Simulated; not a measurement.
Kick test of a cell of Li2AlO

It was reached by relaxing an invented guess, and it needn't be the stable form of this composition.

Computed with DFT PBE, scalar-relativistic, plane waves, PAW. Cutoff 420 eV; k points 10×10×12 on the computed 4-atom cell (Γ-centred); Gaussian smearing, width 0.10 eV; no spin polarisation.

The cell below (4 atoms, space group Immm (No. 71) when read loosely, C2/m at 0.01 Å) is relaxed within its symmetry.

```
CELL_PARAMETERS angstrom
4.74528 -1.93758 -0.09243
4.74528 1.93758 -0.09243
-0.82926 0.00000 2.79182
ATOMIC_POSITIONS crystal
Li 0.85413 0.85413 0.35560
Li 0.14587 0.14587 0.64440
Al 0.50000 0.50000 0.00000
O 0.00000 0.00000 0.00000
```

For the test a repeat of it with 8 atoms (edges 2.91, 5.13, 7.50 Å) was strained at random (σ = 1.5 % a component), the atoms were moved at random (σ = 0.15 Å), and all was relaxed again on a coarse 8×6×4 mesh (in the run’s order of axes) with 0.20 eV smearing, with no symmetry imposed.

An odd number of electrons in the primitive cell allows no gap without spin; a larger cell or a magnetic state could open one.

Problem. Is the structure stable against such a distortion?

Solution. It returns, within 1 meV/atom of the unmoved cell on that mesh and with the same symmetry when read at 0.1 Å (C2/m at 0.01 Å, so small strains and shifts remain). No instability shows in this cell; modes of other wave vectors, which need another repeat, aren't tested.

Wall times, where recorded: PBE single point (8 atoms), 7.8 s; PBE cell relaxation (2 runs, 4 to 8 atoms), 76 s to 2.6 min each. They ran on one thread of Intel Xeon Platinum 8488C (Sapphire Rapids). Launch command: `dft run input.yaml --threads 1 --pin off --max-ram 2560MiB --backend cpu --events-out ev --progress --plain --runs-dir out`. Each time covers all that its run computed. The hosts were shared with other jobs. The program was a development build.
